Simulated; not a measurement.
Theory: DFT PBE, scalar-relativistic, plane waves, PAW. All cells share a 420 eV cutoff and Γ-centred k meshes spaced about 0.3 Å⁻¹ or finer (0.25 for metals, 2π included). No spin polarisation.

These are static total energies at zero pressure.

Compare these two cells of ZnSn2N, each relaxed at this level.

A. Space group R3m (No. 160), trigonal, a = 3.329 Å, c = 25.869 Å. Zn has 1 Sn at 2.82 Å, 3 Sn at 3.16 Å and 6 Zn at 3.33 Å; Sn on its first site has 1 N at 2.27 Å, 3 Zn at 3.16 Å and 6 Sn at 3.33 Å; Sn on its second site is surrounded by 3 N at 2.18 Å and 1 Zn at 2.82 Å; around N lie 4 Sn at 2.18–2.27 Å.

B. Space group P1 (No. 1), triclinic, a = 3.251 Å, b = 5.170 Å, c = 5.888 Å, α = 64.5°, β = 81.1°, γ = 75.3°. Zn has 2 N at 1.96–1.98 Å, 2 Sn at 2.85–2.87 Å and 2 Zn at 3.25 Å; around Sn on its first site lie 1 N at 2.18 Å, 1 Zn at 2.85 Å, 5 Sn at 3.13–3.43 Å and 1 Zn at 3.41 Å; around Sn on its second site lie 1 N at 2.18 Å, 1 Zn at 2.87 Å, 5 Sn at 3.13–3.43 Å and 1 Zn at 3.45 Å; N has 2 Zn at 1.96–1.98 Å and 2 Sn at 2.18 Å.

Problem. Which would you expect to be lower, and how large is the difference?

Solution. B is lower, by 48 meV/atom. A has space group R3m (No. 160), 20.7 Å³/atom and no gap on its mesh; B has space group P1 (No. 1), 21.6 Å³/atom and no gap. The lower one is the more open, so pressure narrows the difference. Even the lower one lies +0.22 eV/atom against the reference forms of the elements (uncorrected), so neither is stable at this level. Both come from trial cells of a structure search.

In R3m, P1 an odd number of electrons in the primitive cell allows no gap without spin; a larger cell or a magnetic state could open one. With atoms moved at random, B came back. A had no clear such test and can be a saddle point.

Wall-clock times, where recorded: PBE cell relaxation (4 atoms), 2.8 min on one thread of Intel Xeon Platinum 8375C (Ice Lake); PBE phonon run, 17 min on 3 threads of Intel Xeon Platinum 8488C (Sapphire Rapids). Launch command of the longer: `dft run input.yaml --threads 3 --pin off --max-ram 7680MiB --backend cpu --events-out ev --progress --plain --runs-dir out`. Each time covers all that its run computed. The hosts were shared, so the times are rough. The program was a development build.
